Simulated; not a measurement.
A 10-atom cell of AlB₃O₆ built on β-Ga2O3 (relaxed group Cm), relaxed with r2SCAN. It is monoclinic, Cm (No. 8); a = 16.041 Å, b = 2.526 Å, c = 4.771 Å, β = 95.0° in the conventional setting, 9.63 Å³ an atom. Al has 5 O at 1.74–1.80 Å; B has 4 O at 1.43–1.73 Å; B has 4 O at 1.41–1.54 Å; B has 3 O at 1.28–1.47 Å; O has 3 B at 1.47–1.73 Å; O has 3 B at 1.48–1.54 Å; O has 1 B at 1.43 Å and 2 Al at 1.80 Å; O has 1 B at 1.28 Å and 1 Al at 1.74 Å (further sites aren't listed).

```cif
data_structure
_symmetry_space_group_name_H-M 'Cm'
_symmetry_Int_Tables_number 8
_cell_length_a 16.0414
_cell_length_b 2.5263
_cell_length_c 4.7713
_cell_angle_alpha 90.000
_cell_angle_beta 94.996
_cell_angle_gamma 90.000
_cell_volume 192.62
loop_
_atom_site_label
_atom_site_type_symbol
_atom_site_symmetry_multiplicity
_atom_site_Wyckoff_symbol
_atom_site_fract_x
_atom_site_fract_y
_atom_site_fract_z
_atom_site_occupancy
Al1 Al 2 a 0.16898 0.50000 0.60541 1
B1 B 2 a 0.45929 0.00000 0.22479 1
B2 B 2 a 0.09463 0.00000 0.08932 1
B3 B 2 a 0.34648 0.50000 0.84061 1
O1 O 2 a 0.38578 0.00000 0.93784 1
O2 O 2 a 0.03946 0.50000 0.09373 1
O3 O 2 a 0.15065 0.00000 0.33844 1
O4 O 2 a 0.27727 0.50000 0.68412 1
O5 O 2 a 0.44495 0.50000 0.35213 1
O6 O 2 a 0.13251 0.00000 0.83361 1
```

3 runs of the program on this cell differ in the functional (and in the settings that go with it). Levels are in eV from each run's valence top; v1 is the last filled band, c1 the first empty one.

Run A, mean stress -1.1 GPa (compression positive):
```
point     v2     v1    c1     c2
    Γ  -0.79  -0.01  7.67   9.59
    C  -1.73  -0.64  7.94   9.45
   Y₂  -1.00   0.00  8.24   8.92
   M₂  -1.26   0.00  9.24   9.97
    D  -1.83  -1.52  8.10  10.21
    A  -1.26   0.00  9.11  10.00
```

Run B, mean stress 0.0 GPa (compression positive):
```
point     v2     v1    c1    c2
    Γ  -0.80  -0.01  5.63  7.54
    C  -1.70  -0.66  5.96  7.50
   Y₂  -1.01   0.00  6.17  6.88
   M₂  -1.31   0.00  7.14  7.95
    D  -1.81  -1.51  6.13  8.25
    A  -1.31   0.00  7.02  7.93
```

Run C, mean stress -1.1 GPa (compression positive):
```
point     v2     v1    c1    c2
    Γ  -0.79  -0.01  6.90  8.80
    C  -1.72  -0.64  7.14  8.67
   Y₂  -1.00   0.00  7.46  8.15
   M₂  -1.26   0.00  8.46  9.17
    D  -1.83  -1.52  7.31  9.42
    A  -1.26   0.00  8.32  9.21
```

Task: Match the runs to r2SCAN, HSE06, PBE0.

Result: A is PBE0, B is r2SCAN, C is HSE06. In order of the gap: r2SCAN 5.63, HSE06 6.90, PBE0 7.67 eV. The stress vanishes for r2SCAN, which relaxed the cell.

Note: simulated data, non-magnetic, for a generated structure that need not be the stable one.

The program warns that its thresholds are loose for a hybrid's stress.

The meshes of the hybrids are coarse, so their gaps aren't converged to the digits shown.

Wall time of the runs with 10 atoms in the input: PBE band structure, 12 s; r2SCAN single point, 24 s; PBE0 single point, 2.8 min; HSE06 single point, 2.8 min; r2SCAN relaxation, 3.7 min; PBE relaxation, 5.4 min. They ran on 4 threads of Intel Xeon Platinum 8375C (Ice Lake). Launch command: `dft run input.yaml --threads 4 --pin off --max-ram 6451MiB --backend cpu --events-out ev --progress --plain --runs-dir out`. This isn't a like-for-like benchmark. The hosts were shared with other jobs. The program was a development build.
